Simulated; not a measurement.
**Tl (omega type): a single-point run**

Aim: a sound single-point run of Tl (omega type). The structure is shown as the input types it.

Program: an electronic-structure code. Level of theory: DFT, PBE, all-electron PAW with datasets made for the crystal, scalar-relativistic. These are calculated values, not measurements.

### 1 The system as given

Symmetry: P6/mmm, No. 191, hexagonal system. Conventional cell: a = 5.015 Å, b = 5.015 Å, c = 3.057 Å, α = 90.00°, β = 90.00°, γ = 120.00°. Around Tl (site symmetry 6/mmm) lie 14 Tl at 3.06 to 3.27 Å. Tl (site symmetry -6m2) is surrounded by 11 Tl at 2.90 to 3.27 Å.

Coordinates:

```
CELL_PARAMETERS angstrom
5.01487 0.00000 0.00000
-2.50744 4.34301 0.00000
0.00000 0.00000 3.05673
ATOMIC_POSITIONS crystal
Tl 0.00000 0.00000 0.00000
Tl 0.33333 0.66667 0.50000
Tl 0.66667 0.33333 0.50000
```

### 2 The calculation

File input.yaml:

```yaml
crystal:
  lattice:
    - [5.0148706047, 0.0, 0.0]
    - [-2.5074353024, 4.3430053404, 0.0]
    - [0.0, 0.0, 3.0567321145]
  atoms:
    - { symbol: Tl, position: [0.0, 0.0, 0.0] }
    - { symbol: Tl, position: [0.3333333333, 0.6666666667, 0.5] }
    - { symbol: Tl, position: [0.6666666667, 0.3333333333, 0.5] }
kpoints:
  mp_grid: { grid: [7, 7, 10] }
scf:
  occupations: { method: fermi_dirac, width: 0.1 }
  max_iter: 100
hamiltonian:
  xc: pbe
  pseudopotentials: { kind: all_electron, datasets: crystal }
output:
  forces: true
  stress: true
  eigenvalues: true
magnetization:
  spin_polarized: true
  initial_magnetization: 15
```

Launch:

```console
$ dft run input.yaml --threads 1 --pin off --max-ram 3072MiB --backend cpu --events-out ev --progress --plain --runs-dir out
```

Q: Will this input give a usable result? If not, why, and what should change?

This run ends as converged, with warnings (crystal datasets made, seeded moment not kept). It gives a pressure of 24 GPa, which is large; a structure far from rest gives such values too, whatever the setting.

Look at the input: magnetization.spin_polarized is true; magnetization.initial_magnetization is 15. What could go wrong: unrealistic starting moment. The run ends with a total moment of 0.00 μB. It still converged here, which does not make the setting sound.

Run again and compare: delete magnetization.spin_polarized and magnetization.initial_magnetization (the default then holds).

Cost: of two timed runs behind this (inputs of 3 atoms), the shorter needed 7.9 s of wall time and the longer 50 s, on one thread of Arm Neoverse V2. The hosts were shared with other jobs. The program was a development build.
